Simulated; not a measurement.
# NiF2 (CdI2-type structure)

Method: PBE, scalar-relativistic; collinear spin; PAW, 420 eV, Γ-centred 12×12×8 mesh, 0.05 eV Gaussian smearing. The datasets are the program's generated set soft_2.

```
Ni F
1.0
     3.10023    0.00000    0.00000
    -1.55011    2.68488    0.00000
     0.00000    0.00000    5.12002
Ni F
1 2
Direct
  0.00000 0.00000 0.00000
  0.33333 0.66667 0.19128
  0.66667 0.33333 0.80872
```

This is a trial structure; measured cells of the compound in the Crystallography Open Database are in space group P42/mnm.

Magnetic state: ferromagnetic, site spin moments Ni 1.65; F 0.15 μB.

The cell is relaxed to zero pressure at this level.

The cell has space group P-3m1 (read at 0.01 Å). In it the stress is 0.00, 0.00, 0.03, 0.00, 0.00, 0.00 GPa and the largest force component 0.000 eV/Å. Each change below starts from this cell, without further relaxation. Stress is in GPa, positive in compression, in the order xx, yy, zz, yz, xz, xy; energies are counted from the cell above.

**Question.** What happens when atom 2 (F) is moved by 0.05 Å along z?

**Answer.** The energy changes by 9.4 meV per cell, and the force on it along the shift is -0.371 eV/Å (−F/u = 7.42 eV/Å²). Stress: -1.33, -1.33, -1.66, 0.00, 0.00, 0.00. The gap on the mesh goes from 1.48 eV to 1.49 eV.
| atom | Fx (eV/Å) | Fy | Fz |
| --- | --- | --- | --- |
| Ni1 | 0.000 | 0.000 | 0.297 |
| F2 | 0.000 | 0.000 | -0.371 |
| F3 | 0.000 | 0.000 | 0.074 |
In a harmonic crystal the energy would rise by −½F·u = ½ × 7.42 × 0.05² eV = 9.3 meV, which matches.

**Question.** What happens when atom 3 (F) is moved by 0.12 Å along z?

**Answer.** The energy changes by 56.4 meV per cell, and the force on it along the shift is -0.953 eV/Å (−F/u = 7.94 eV/Å²). Stress: 3.97, 3.97, 3.77, 0.00, 0.00, 0.00. The gap on the mesh goes from 1.48 eV to 1.42 eV.
```tsv
atom	Fx (eV/Å)	Fy	Fz
Ni1	0.000	0.000	0.752
F2	0.000	0.000	0.200
F3	0.000	0.000	-0.953
```
In a harmonic crystal the energy would rise by −½F·u = ½ × 7.94 × 0.12² eV = 57.2 meV, which matches.

**Question.** What stress follows from an engineering strain of -1 % in yz, atoms carried along?

**Answer.** -0.11, 0.14, 0.04, 0.40, 0.00, 0.00 GPa; the energy changes by 0.6 meV per cell.
| atom | Fx (eV/Å) | Fy | Fz |
| --- | --- | --- | --- |
| Ni1 | 0.000 | 0.000 | 0.000 |
| F2 | 0.000 | 0.054 | 0.001 |
| F3 | 0.000 | -0.054 | -0.001 |
The change of the stress over the strain gives a clamped-atom stiffness of about 40 GPa for this component.

**Question.** What stress follows from an engineering strain of 2 % in yy, atoms carried along?

**Answer.** -1.49, -3.19, -1.00, -0.15, 0.00, 0.00 GPa; the energy changes by 8.7 meV per cell. The gap on the mesh goes from 1.48 eV to 1.41 eV.
| atom | Fx (eV/Å) | Fy | Fz |
| --- | --- | --- | --- |
| Ni1 | 0.000 | 0.000 | 0.000 |
| F2 | 0.000 | -0.019 | -0.141 |
| F3 | 0.000 | 0.019 | 0.141 |
The change of the stress over the strain gives a clamped-atom stiffness of about 160 GPa for this component, a secant value that lies under the elastic constant in tension and over it in compression, by several per cent for each per cent of strain.
In a harmonic crystal the energy would rise by V(½Cε² − σ₀ε), with σ₀ the stress of the unstrained cell, = 8.5 meV, which matches.

Semilocal functionals underestimate band gaps, commonly by a third or more. The run wasn't fully tested for a lower electronic state. Site moments are of spin, integrated over atomic spheres. The moments were started parallel, and the real magnetic order may be another.

Cost: 5 timed runs behind this (inputs of 3 atoms) took 14 to 34 s of wall time each (median 25 s), on 2 threads of Arm Neoverse V1. Launch command: `dft run input.yaml --threads 2 --pin off --max-ram 2662MiB --backend cpu --events-out ev --progress --plain --runs-dir out`. The hosts were shared, so the times are rough. The program was a development build.
